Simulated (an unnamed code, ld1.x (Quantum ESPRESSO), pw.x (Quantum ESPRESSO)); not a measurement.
# Equation-of-state test of one PAW potential (K)

K (Z = 19), PAW, made with ld1.x (Quantum ESPRESSO) 7.5 (LDA (PW92), scalar-relativistic). Core [Ne], reference 3s2 3p6 4s1 4p0. Waves: 3s (bound): rcut 2.10, rcutus 2.65 bohr; 4s (bound): rcut 2.10, rcutus 2.65 bohr; 3p (bound): rcut 2.25, rcutus 2.45 bohr; 4p (bound, empty): rcut 2.25, rcutus 2.45 bohr; 3d channel at 0.05 Ry: rc 2.80 bohr. Local part: the d channel. Core correction: none. Augmentation charge: BG, radius 2.15 bohr.

Atomic tests: cutoffs needed: 12 Ry and 21 Ry (the cutoffs (Ry, on a coarse ladder) from which the occupation-weighted sum of valence levels, in a spherical-Bessel basis at the reference potential, stays within 10 and 1 mRy of its value at 400 Ry); ghost test: no extra level below or beside the all-electron valence levels (s, p, d, f tested) (spherical-Bessel basis up to 400 Ry, 20 bohr box); configuration tests: test run stopped at test 4 of 7 (negative rho).

Crystal test: fcc K in pw.x 7.5, no spin, 9³ k-points, Fermi–Dirac smearing 0.01 Ry, cutoffs 40/320 Ry. The reference is all-electron LAPW (unnamed code) with the same functional, mesh and smearing; V0 and B0 come from Birch–Murnaghan fits to the pressures at five volumes. Errors are pseudo minus all-electron; Δ is the rms difference of the E(V) curves that follow from these fits, minima aligned, over ±6 % about the mean V0. Mesh and smearing are coarse, so the numbers serve the comparison and aren't converged zero-temperature values; the lattice is a test structure that the element need not adopt.

All-electron: a0 = 6.368 Å (V0 = 64.55 Å³/atom), B0 = 4.4 GPa.

Question: How far does the potential miss the all-electron equation of state?

Answer: mean pressure error (GPa): +0.00; a0 (Å): 6.369; a0 error (%): +0.02; B0 error (%): -1.9; Δ (meV/atom): 0.0. Atomic configuration tests: test run stopped at test 4 of 7 (negative rho).

```tsv
V (Å³/atom)	P all-electron (GPa)	P pseudo (GPa)
61.457	0.23	0.23
63.075	0.10	0.11
64.692	-0.01	-0.01
66.309	-0.11	-0.11
67.927	-0.20	-0.20
```

Question: At the middle volume, how do free energy and pressure move when the wave cutoff is lowered (ecutrho held at 320 Ry)?

Answer:

```tsv
cutoff (Ry)	shift of F (meV/atom)	shift of P (GPa)
18	+35.5	-0.27
24	+4.0	-0.03
32	+1.7	-0.01
```

The run at the middle volume (35 k-points, 22 iterations) took about 31 s on one core of a shared host (Neoverse-V1, 32 threads, 247 GiB, load 34).
